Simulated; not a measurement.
input.yaml

```yaml
crystal:
  lattice:
    - [2.9179836868, 0.0, 0.0]
    - [-1.4589918434, 2.5270480006, 0.0]
    - [0.0, 0.0, 9.7545272451]
  atoms:
    - { symbol: Au, position: [1.0, 1.0, 0.0] }
    - { symbol: Au, position: [1.0, 0.0, 0.5] }
    - { symbol: Au, position: [0.3333333333, 0.6666666667, 0.25] }
    - { symbol: Au, position: [0.6666666667, 0.3333333333, 0.75] }
hamiltonian:
  xc: pbe
  pseudopotentials:
    kind: paw
    paw:
      Au: "pseudopotentials/Au.paw"
basis:
  ecutwfc: 420
  fft_grid_basis: typed
kpoints:
  mp_grid: { grid: [16, 16, 5], shift: [0, 0, 0] }
magnetization:
  spin_polarized: false
scf:
  occupations: { method: fermi_dirac, width: 0.1 }
```

and its output:

```
Engine: dft, x86_64-unknown-linux-gnu
Pseudopotentials: kind: paw
Pseudopotential: Au, paw, valence charge 19, recommended cutoff 420 eV (normal) 
Functional definition: PBE
  parameter kappa = 0.804
  parameter beta = 0.06672455060314922
  exchange = pbe_x(kappa = kappa, mu = beta*pi^2/3)
  correlation = pbe_c(beta = beta)
Crystal: 4 atoms, lattice volume = 71.929 Å³
Basis set: ecut = 420 eV, 1389 PW (Γ)
Bands: 43, of which v1, the nominal top of the filled ones, is band 38 counted from 1 (37 counted from 0)
Symmetry: 24 space group operations
Space group: P63/mmc (ITA 194), of the structure as read, at distance tolerance 4.2e-5 Å
k-points: 90 of 1280
Non-local potential: Au, projectors of the file, l = 0: 3, l = 1: 2, l = 2: 2, l = 3: 1
PAW form: soft (Blöchl's): semilocal exchange-correlation on the pseudo side does not see the compensation charge
PAW one-centre angular grid: Au, 590 points (default); XC on 64 Gauss nodes
Initial density: superposition of atomic densities (neutral atoms: chi_scale 0, normalization atom), corrected by the library's trained network
Initial wavefunctions: pseudopotential atomic-orbital guess
Functional: x = pbe(κ = 0.804, μ = 0.2195149727645171), c = pbe(β = 0.06672455060314922)
SCF iter   1: F=—  HF=-52597.309024 eV  |F-HF|=—  |Δ(HF+E_count)|=         —  Δρ=1.72e-3  dr2=4.88e-4  ethr=1.77e-3  ⟨swp⟩=5.6  Hψ=11888  notcnv=0
SCF iter   2: F=—  HF=-52597.312357 eV  |F-HF|=—  |Δ(HF+E_count)|=   3.33e-3  Δρ=1.01e-3  dr2=1.74e-4  ethr=6.42e-7  ⟨swp⟩=2.8  Hψ=8514  notcnv=0
SCF iter   3: F=—  HF=-52597.312803 eV  |F-HF|=—  |Δ(HF+E_count)|=   4.46e-4  Δρ=8.79e-5  dr2=3.78e-6  ethr=2.29e-7  ⟨swp⟩=2.0  Hψ=5862  notcnv=0
SCF iter   4: F=—  HF=-52597.312809 eV  |F-HF|=—  |Δ(HF+E_count)|=   5.67e-6  Δρ=3.44e-5  dr2=4.75e-7  ethr=4.97e-9  ⟨swp⟩=2.0  Hψ=5781  notcnv=0
iter 5 did not close the SCF: its close was put off for the readings that it lacked (scf_convergence_deferred on its scf_iter line)
SCF iter   5: F=-52597.312809 eV  HF=-52597.312809 eV  |F-HF|=4.65e-8  |Δ(HF+E_count)|=   2.78e-7  Δρ=5.75e-6  dr2=6.20e-8  ethr=6.24e-10  ⟨swp⟩=2.0  Hψ=5595  notcnv=0
SCF iter   6: F=-52597.312809 eV  HF=-52597.312809 eV  |F-HF|=2.84e-9  |Δ(HF+E_count)|=   1.25e-8  Δρ=2.52e-6  dr2=6.48e-9  ethr=8.15e-11  ⟨swp⟩=1.0  Hψ=9170  notcnv=0
SCF 1 converged in 6 iterations: F = -52597.312809 eV  dr2 = 6.48e-9
SCF converged after 6 iterations
Free energy (F): -52597.312809 eV
Harris-Foulkes:  -52597.312809 eV  (|F-HF|=2.84e-9)
Internal energy: -52597.269603 eV  (E = F + TS)
E sigma→0 (E₀):  -52597.291206 eV
Entropy (-TS):   -0.043206 eV (-10.802 meV/atom)
Fermi energy:    19.167199 eV
--- Per-component energies (eV) ---
  E_band       = -919.832780
  E_kinetic    = 2416.468511
  E_local      = -7137.590517  (includes V_loc(G=0)·N_el)
  E_nonlocal   = 297.487998
  E_hartree    = 3024.623154
  E_xc         = -910.645857
  E_vxc        = -1099.032830  (∫ρ·V_xc dr)
  E_paw        = -38827.006961  (= ΣΔE_a)
  E_vpaw       = -1446.419717  (= ΣTr[D̂ρ^β])
  E_aug_tail   = 0.005613  (compensation charges beyond the density's cutoff)
  E_ewald      = -11460.611543
  E_smearing   = -0.043206  (= −TS)
  E_closure    = 0.000000  (closes the sum)
  Σ components = -52597.312809   (vs F -52597.312809, Δ=0.00e0)
```

The run behind this (4 atoms in its input) took 16 s of wall time on one thread (processor not recorded). The program was a development build.
